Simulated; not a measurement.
A set of 12 reactions (ligand exchange), with CCSD(T)/CBS values in kJ/mol:

| reaction | ΔE |
| --- | --- |
| `C[SiH](O)S` + `O[SiH](O)F` → `C[Si@H](O)O[Si@@H](O)F` + H₂S | -66.4 |
| `[AlH2][NH][SiH2][GeH3]` + H–F → `F[SiH2][GeH3]` + `[NH2][AlH2]` | -67.4 |
| `C=CCO[SiH3]` + `O=CO` → `O=CO[SiH3]` + `C=CCO` | 3.2 |
| `C=C[Si](Cl)(Cl)Cl` + HI → `Cl[Si](Cl)(Cl)I` + `C=C` | -61.5 |
| `[SiH3]SC[SiH2]Cl` + `CC(=O)O` → `CC(=O)O[SiH2]Cl` + `CS[SiH3]` | -90.8 |
| `[SiH3][SiH2][InH2]` + `CSS` → `CSS[SiH2][SiH3]` + `[InH3]` | -17.5 |
| `C[CH2][GeH2][SiH3]` + `[OH][Al]([Cl])[Cl]` → `[SiH3][O][Al]([Cl])[Cl]` + `C[CH2][GeH3]` | -89.5 |
| `OB[SiH](F)[AlH2]` + `C=C(N)S` → `C=C(N)SBO` + `F[SiH2][AlH2]` | -116.0 |
| `OCB(F)[SiH2]Cl` + `CC=N` → `C/C=N\[SiH2]Cl` + `OCBF` | -74.4 |
| `CS[S][SnH3]` + CH₃OH → `C[O][SnH3]` + `CSS` | 50.1 |
| `[GaH2][CH]1CO1` + HCl → `[Cl][GaH2]` + `C1CO1` | -144.7 |
| `[OH][GeH]([F])[S][SiH3]` + `O[Si]O` → `O[Si]O[SiH3]` + `[OH][GeH]([F])[SH]` | -33.6 |

Calculated with an electronic-structure code (gas phase, PBE0-D4/def2-TZVP geometries, no zero-point term in ΔE). CCSD(T)/CBS adds triple-zeta CCSD(T) − MP2 to the extrapolated MP2 energy (def2 sets, frozen cores). This one scheme is used for every species. Functionals use def2-TZVPP. B3LYP here is the variant with VWN-RPA as its local correlation; programs differ in this. def2 core potentials past Kr. For Ga, Ge, I, In, Sn outer-core shells are correlated without core-valence functions, which leaves a few kJ/mol of doubt a bond. Scalar relativity is left out up to krypton. One conformer a species, not always the lowest.

Give the mean, mean absolute and largest difference (level minus CCSD(T)/CBS, kJ/mol) for: PBE-D4, r2SCAN-D4, PBE0-D4, B3LYP-D4, PBE, r2SCAN, B3LYP, HF/def2-TZVPP, SCS-MP2/def2-TZVPP, MP2/def2-QZVPP, SCS-MP2/def2-QZVPP, HF/CBS(def2), MP2/CBS(def2), CCSD/CBS(def2). (An estimate is asked.)

The calculation gave: 
```json
{"level": "PBE-D4", "mean": "7.5", "mean absolute": "7.5", "largest": "24.0"}
{"level": "r2SCAN-D4", "mean": "-0.1", "mean absolute": "3.0", "largest": "-7.7"}
{"level": "PBE0-D4", "mean": "5.0", "mean absolute": "5.8", "largest": "14.6"}
{"level": "B3LYP-D4", "mean": "-1.3", "mean absolute": "3.6", "largest": "-6.3"}
{"level": "PBE", "mean": "6.6", "mean absolute": "8.2", "largest": "22.0"}
{"level": "r2SCAN", "mean": "-0.4", "mean absolute": "3.5", "largest": "-9.8"}
{"level": "B3LYP", "mean": "-2.8", "mean absolute": "7.2", "largest": "-18.1"}
{"level": "HF/def2-TZVPP", "mean": "-12.1", "mean absolute": "15.0", "largest": "-34.1"}
{"level": "SCS-MP2/def2-TZVPP", "mean": "-3.8", "mean absolute": "4.8", "largest": "-11.3"}
{"level": "MP2/def2-QZVPP", "mean": "-2.2", "mean absolute": "3.7", "largest": "-10.0"}
{"level": "SCS-MP2/def2-QZVPP", "mean": "-4.3", "mean absolute": "4.5", "largest": "-12.1"}
{"level": "HF/CBS(def2)", "mean": "-13.4", "mean absolute": "16.4", "largest": "-37.6"}
{"level": "MP2/CBS(def2)", "mean": "-1.9", "mean absolute": "4.6", "largest": "-10.9"}
{"level": "CCSD/CBS(def2)", "mean": "-1.3", "mean absolute": "2.3", "largest": "-4.5"}
```

The largest T1 diagnostic in the set is 0.016, for `O=CO` (customary mark 0.02).

CCSD(T)/CBS is a level of theory with its own doubt, and the functionals carry their triple-zeta basis error, so these figures describe this set and don't rank the functionals.

Wall times of runs on species here (2 to 14 atoms): PBE-D4/def2-TZVPP single point (47 runs), 0.2 to 8.5 s each on 2 to 4 threads, plus one NVIDIA H100 GPU for 2 of the runs; B3LYP-D4/def2-TZVPP single point (47 runs), 0.25 to 10 s each on 2 to 4 threads, plus one NVIDIA H100 GPU for 2 of the runs; r2SCAN-D4/def2-TZVPP single point (47 runs), 0.45 to 10 s each on 2 to 4 threads, plus one NVIDIA H100 GPU for 2 of the runs; PBE0-D4/def2-TZVP relaxation (47 runs), 0.6 s to 1.8 min each on 2 to 4 threads, plus one NVIDIA H100 GPU for 3 of the runs; MP2/def2-QZVPP single point (32 runs), 4.5 to 42 s each on 2 to 4 threads, plus one NVIDIA H100 GPU for 2 of the runs; PBE0-D4/def2-TZVP vibrational analysis (39 runs), 1.2 s to 3.6 min each on 2 to 4 threads, plus one NVIDIA H100 GPU for one of the runs. They ran on various AMD EPYC, Arm Neoverse and Intel Xeon processors (where recorded). Some hosts and some GPUs were shared, and the program was a development build.
